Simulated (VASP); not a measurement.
Here is a VASP 6.6.1 calculation.

The input INCAR:

```
SYSTEM = TiSe
  PREC = Accurate
  ENCUT = 520
  EDIFF = 1E-6
  ISMEAR = 0
  SIGMA = 0.05
  LREAL = .False.
  LASPH = .True.
  NELM = 80
  ALGO = Fast
  ISIF = 2
  LWAVE = .False.
  LCHARG = .False.
  ISPIN = 2
  MAGMOM = 1 -1 0 0
  LORBIT = 11
  LMAXMIX = 4
  LDAU = .True.
  LDAUTYPE = 2
  LDAUL = 2 -1
  LDAUU = 8 0
  LDAUJ = 0 0
  LDAUPRINT = 1
  GGA = PE
```

Contents of KPOINTS:

```
regular mesh
0
Gamma
  5 5 5
  0 0 0
```

The input POSCAR:

```
TiSe
1.0
    6.2060073000      3.1030036500      3.1030036500
    3.1030036500      6.2060073000      3.1030036500
    3.1030036500      3.1030036500      6.2060073000
Ti Se
2 2
Direct
    0.0000000000      0.0000000000      0.0000000000
    0.5000000000      0.5000000000      0.5000000000
    0.1250000000      0.1250000000      0.1250000000
    0.6250000000      0.6250000000      0.6250000000
```

Potentials or basis: VASP PAW PBE potentials, release 64 (Ti_sv, Se).

Run with:

```console
$ cat potpaw_PBE.64/Ti_sv/POTCAR potpaw_PBE.64/Se/POTCAR > POTCAR
$ mpirun -np 1 vasp_std > vasp.out
```

**Question.** Estimate the pressure.

**Answer.** 3.1 GPa.

**Question.** Estimate the site moments.

**Answer.** Ti +1.76, -1.76; Se +0.01, -0.01 μB.

**Question.** Predict the band gap on the k mesh.

**Answer.** 2.50 eV.

**Question.** Predict the net moment.

**Answer.** 0.00 μB per cell.

Eigenvalues of the final occupation matrices:
| site | spin | trace | eigenvalues |
| --- | --- | --- | --- |
| site 1 d | 1 | 1.85 | 0.04 0.04 0.04 0.87 0.87 |
| site 1 d | 2 | 0.10 | 0.01 0.01 0.03 0.03 0.03 |
| site 2 d | 1 | 0.10 | 0.01 0.01 0.03 0.03 0.03 |
| site 2 d | 2 | 1.85 | 0.04 0.04 0.04 0.87 0.87 |

Caveat: an odd mesh through Γ misses points on the zone boundary, where band edges often lie.

Run time: the PBE+U single point behind this (4 atoms in its input) needed 29 min of wall time on one MPI rank of AMD EPYC 7R13 (Zen 3). The host was shared, so the time is rough.
